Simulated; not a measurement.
# Migration: Mg started in the widest void in zincblende CdS, 65 atoms, charge +2

Computed with an electronic-structure code, DFT, PBEsol, PAW, plane waves.

Command:

```sh
dft run in.yaml --threads 8 --pin off --max-ram 118750MiB --runs-dir r --events-out ev --progress --plain --backend cuda --devices 0, --max-vram 170GiB
```

The input less its lattice and atoms:

```yaml
crystal:
  symmetry: { detect: false }
kpoints:
  mp_grid: { grid: [1, 1, 1], shift: [0.25, 0.25, 0.25] }
hamiltonian:
  xc: pbesol
total_charge: 2
scf:
  occupations: { method: fermi_dirac, width: 0.01 }
neb:
  images: 5
  f_tol: 0.06
  max_iterations: 90
  relax_end_points: true
```

First end, relaxed:

```xyz
65
Lattice="11.6490 0.0000 0.0000 0.0000 11.6490 0.0000 0.0000 0.0000 11.6490" Properties=species:S:1:pos:R:3 pbc="T T T"
Cd    0.0055    0.0008    0.0019
Cd   11.6043   11.6016    5.7761
Cd   11.6031    5.7790   11.5997
Cd    0.0351    5.8208    5.8224
Cd    5.7802   11.6002   11.5982
Cd    5.8231    0.0361    5.8221
Cd    5.8218    5.8212    0.0374
Cd    6.0328    6.0358    6.0374
Cd    2.9191    2.9186    0.0394
Cd    2.7065    2.7066    6.0378
Cd    2.9547    8.7826   11.6018
Cd    2.9187    8.7021    5.8189
Cd    8.7853    2.9513   11.6004
Cd    8.7003    2.9176    5.8190
Cd    8.7362    8.7352   11.6488
Cd    8.7848    8.7845    5.7802
Cd    2.9211    0.0394    2.9186
Cd    2.9523   11.6040    8.7815
Cd    2.6991    6.0404    2.7081
Cd    2.9177    5.8203    8.7039
Cd    8.7852   11.6020    2.9512
Cd    8.7387    0.0022    8.7340
Cd    8.7030    5.8211    2.9166
Cd    8.7847    5.7815    8.7850
Cd    0.0371    2.9187    2.9172
Cd   11.6050    2.9499    8.7786
Cd   11.6047    8.7808    2.9490
Cd    0.0043    8.7348    8.7318
Cd    6.0452    2.6995    2.6973
Cd    5.8212    2.9174    8.7021
Cd    5.8219    8.7026    2.9157
Cd    5.7842    8.7829    8.7809
S     1.4594    1.4587    1.4593
S     1.3227    1.3199    7.4005
S     1.3218    7.4042    1.3168
S     1.4627    7.2723    7.2720
S     7.4094    1.3157    1.3146
S     7.2747    1.4606    7.2743
S     7.2751    7.2743    1.4593
S     7.4155    7.4119    7.4109
S     4.3674    4.3663    1.6176
S     4.3667    4.3659    7.1176
S     4.3652   10.1901    1.4910
S     4.3665   10.1910    7.2390
S    10.1895    4.3645    1.4904
S    10.1901    4.3647    7.2394
S    10.1915   10.1889    1.4437
S    10.1932   10.1912    7.2839
S     4.3704    1.6171    4.3646
S     4.3639    1.4926   10.1891
S     4.3671    7.1170    4.3640
S     4.3684    7.2397   10.1900
S    10.1892    1.4926    4.3633
S    10.1937    1.4444   10.1888
S    10.1923    7.2398    4.3648
S    10.1930    7.2870   10.1890
S     1.6143    4.3661    4.3660
S     1.4926    4.3617   10.1882
S     1.4939   10.1883    4.3611
S     1.4471   10.1890   10.1883
S     7.1157    4.3653    4.3631
S     7.2403    4.3656   10.1916
S     7.2406   10.1917    4.3647
S     7.2882   10.1904   10.1877
Mg    4.3739    4.3630    4.3569
```

The last end differs by the jump below and was relaxed too.

Atom 65 (Mg) jumps. The converged band:

```
image  path length (Å)  energy (eV)  x of the mover (Å)  y (Å)  z (Å)
    0             0.00        0.000               4.374  4.363  4.357
    1             0.48        0.068               4.546  4.542  4.191
    2             0.96        0.230               4.776  4.773  3.962
    3             1.43        0.317               5.029  5.027  3.708
    4             2.01        0.121               5.345  5.343  3.391
    5             2.59       -0.349               5.647  5.645  3.090
    6             3.17       -0.505               5.825  5.825  2.913
```

Highest image (3):

```xyz
65
Lattice="11.6490 0.0000 0.0000 0.0000 11.6490 0.0000 0.0000 0.0000 11.6490" Properties=species:S:1:pos:R:3 pbc="T T T"
Cd   11.6477   11.6458   11.6288
Cd    0.0262    0.0244    5.8097
Cd   11.5986    5.7936   11.5961
Cd   11.6353    5.8177    5.8277
Cd    5.7954   11.5967   11.5959
Cd    5.8192   11.6343    5.8274
Cd    5.8333    5.8318   11.6316
Cd    5.9785    5.9783    6.2120
Cd    2.8404    2.8388   11.6481
Cd    2.9231    2.9218    5.8144
Cd    2.9461    8.8076   11.5745
Cd    2.8325    8.7468    5.9049
Cd    8.8094    2.9442   11.5743
Cd    8.7479    2.8311    5.9046
Cd    8.7204    8.7187    0.0167
Cd    8.8140    8.8125    5.7877
Cd    2.9081   11.6340    2.9155
Cd    2.9227    0.0255    8.7103
Cd    2.5314    5.9861    2.7697
Cd    2.9078    5.8180    8.7515
Cd    8.7883   11.5969    2.9338
Cd    8.7545   11.6459    8.7386
Cd    8.7553    5.8316    2.9043
Cd    8.7901    5.7976    8.7890
Cd   11.6350    2.9062    2.9151
Cd    0.0273    2.9208    8.7098
Cd   11.5990    8.7865    2.9332
Cd   11.6475    8.7525    8.7385
Cd    5.9875    2.5299    2.7676
Cd    5.8196    2.9062    8.7512
Cd    5.8333    8.7537    2.9040
Cd    5.7998    8.7885    8.7885
S     1.4293    1.4276    1.4866
S     1.4895    1.4875    7.2386
S     1.3253    7.4290    1.2936
S     1.4298    7.2401    7.3013
S     7.4313    1.3229    1.2933
S     7.2418    1.4281    7.3014
S     7.2515    7.2499    1.4818
S     7.4420    7.4399    7.4085
S     4.3546    4.3529    1.5186
S     4.3873    4.3857    7.2583
S     4.3678   10.1874    1.4638
S     4.3603   10.1765    7.2648
S    10.1888    4.3662    1.4637
S    10.1779    4.3585    7.2650
S    10.1885   10.1868    1.4252
S    10.2331   10.2313    7.2722
S     4.3855    1.4712    4.3427
S     4.3568    1.4669   10.2028
S     4.3511    7.2141    4.3790
S     4.3696    7.2651   10.1889
S    10.1761    1.4655    4.3699
S    10.2306    1.4588   10.1483
S    10.1922    7.2664    4.3619
S    10.1898    7.3035   10.1939
S     1.4718    4.3834    4.3430
S     1.4685    4.3550   10.2027
S     1.4673   10.1745    4.3697
S     1.4605   10.2286   10.1484
S     7.2160    4.3494    4.3789
S     7.2665    4.3677   10.1892
S     7.2677   10.1904    4.3621
S     7.3054   10.1880   10.1938
Mg    5.0293    5.0269    3.7079
```

Problem. What are the barriers forward and back?

Solution. 0.317 eV forward and 0.822 eV back, at the single k point (¼, ¼, ¼) without its symmetry partners and without charge corrections. The two differ because the ends are different sites or relaxed into different distortions; from the lower end the barrier is the larger one. The one k point singles out an axis, so the ends can be distorted along it and jumps that symmetry makes equal can differ. The highest image climbed; that it is a first-order saddle isn't proved.

Time: 26 s of wall time on one NVIDIA GB200 with 8 processor threads, on a host shared with other runs; peak host memory 3.1 GiB.
